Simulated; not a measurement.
Level of theory: DFT PBE, scalar-relativistic, plane waves, PAW. All cells share a 420 eV cutoff and Γ-centred k meshes spaced about 0.3 Å⁻¹ or finer (0.25 for metals, 2π included). No spin polarisation.

These relaxed cells of Be2ZnO3 all derive from the zinc-blende structure, more or less distorted, and differ in how Be and Zn are arranged on its sites.

Cell 1.

```
Be Zn O
1.0
    -1.41931    4.32420    2.06757
     1.41931   -4.32420    2.06757
     1.41931    4.32420   -2.06757
Be Zn O
2 1 3
Direct
  0.33179 0.00334 0.32845
  0.67489 0.00334 0.67155
  0.00776 0.00776 0.00000
  0.46866 0.27968 0.18898
  0.09070 0.27968 0.81102
  0.67619 0.17619 0.50000
```

Cell 2.

```
Be Zn O
1.0
     2.49219   -4.36623    0.00000
     2.49219    4.36623    0.00000
    -1.51307    0.00000    4.68159
Be Zn O
4 2 6
Direct
  0.57859 0.41102 0.99953
  0.26189 0.74593 0.00066
  0.41102 0.57859 0.49953
  0.74593 0.26189 0.50066
  0.90905 0.08304 0.99071
  0.08304 0.90905 0.49071
  0.50218 0.66135 0.86128
  0.26237 0.04442 0.90626
  0.87126 0.41890 0.86657
  0.66135 0.50218 0.36128
  0.04442 0.26237 0.40626
  0.41890 0.87126 0.36656
```

Cell 3.

```
Be Zn O
1.0
     2.86907    0.00000    0.00000
    -1.43453    2.48468    0.00000
     0.00000    0.00000    7.25679
Be Zn O
2 1 3
Direct
  0.33333 0.66667 0.36122
  0.66667 0.33333 0.66078
  0.00000 0.00000 0.01571
  0.33333 0.66667 0.58427
  0.66667 0.33333 0.88119
  0.00000 0.00000 0.28683
```

Cell 4.

```
Be Zn O
1.0
    -1.42243    1.42243    6.32714
     1.42243   -1.42243    6.32714
     1.42243    1.42243   -6.32714
Be Zn O
2 1 3
Cartesian
  0.0000 0.0000 4.0762
  0.0000 0.0000 8.5781
  0.0000 0.0000 0.0000
  0.0000 1.4224 4.9745
  0.0000 1.4224 1.3526
  1.4224 0.0000 3.1636
```

Task: Which ordering is lowest in energy, and how far above it lie the others?

Result: Cell 1 (Imm2) is lowest; cell 2 (Cc) lies 9 meV/atom higher, cell 4 (I-4m2) lies 31 meV/atom higher and cell 3 (P3m1) lies 91 meV/atom higher. Cell 1, 8.5 Å³/atom, gap 3.19 eV on its mesh: Be is surrounded by 4 O at 1.65–1.70 Å; Zn is surrounded by 4 O at 1.97–1.98 Å; O on a site of symmetry m has 3 Be at 1.66–1.70 Å and 1 Zn at 1.98 Å; around O on a site of symmetry mm2 lie 2 Be at 1.65 Å and 2 Zn at 1.97 Å. Cell 2, 8.5 Å³/atom, gap 3.55 eV on its mesh: Be on its first site has 4 O at 1.64–1.70 Å; Be on its second site is surrounded by 4 O at 1.64–1.73 Å; Zn is surrounded by 4 O at 1.96–1.98 Å; around O on its first site lie 3 Be at 1.67–1.70 Å and 1 Zn at 1.97 Å; 2 more sites not described. Cell 4, 8.5 Å³/atom, gap 3.08 eV on its mesh: Be is surrounded by 4 O at 1.68–1.69 Å; Zn has 4 O at 1.96 Å; O on a site of symmetry 2mm is surrounded by 2 Be at 1.68 Å and 2 Zn at 1.96 Å; around O on a site of symmetry -4m2 lie 4 Be at 1.69 Å. Cell 3, 8.6 Å³/atom, gap 2.44 eV on its mesh: around Be on its first site lie 1 O at 1.62 Å and 3 O at 1.74 Å; Be on its second site has 1 O at 1.60 Å and 3 O at 1.75 Å; Zn is surrounded by 4 O at 1.92–1.97 Å; O on its first site is surrounded by 1 Be at 1.62 Å and 3 Be at 1.75 Å; 2 more sites not described. Another cell of the search lies lower still, by 34 meV/atom.

Kohn–Sham gaps at this level usually fall short of measured ones. With atoms moved at random, cell 1 and cell 2 came back. Cell 3 and cell 4 had no clear such test and can be saddle points. Other orderings may lie lower. Some types were kept out of the candidates beforehand, so the set may lack a known form.

Time and hardware: 5 of the runs behind this (PBE cell relaxation; inputs of 6 to 12 atoms) took 24 s to 2.1 min of wall time each (median 61 s), on one thread of Intel Xeon Platinum 8488C (Sapphire Rapids). Launch command: `dft run input.yaml --threads 1 --pin off --max-ram 2560MiB --backend cpu --events-out ev --progress --plain --runs-dir out`. The hosts were shared, and the program was a development build.
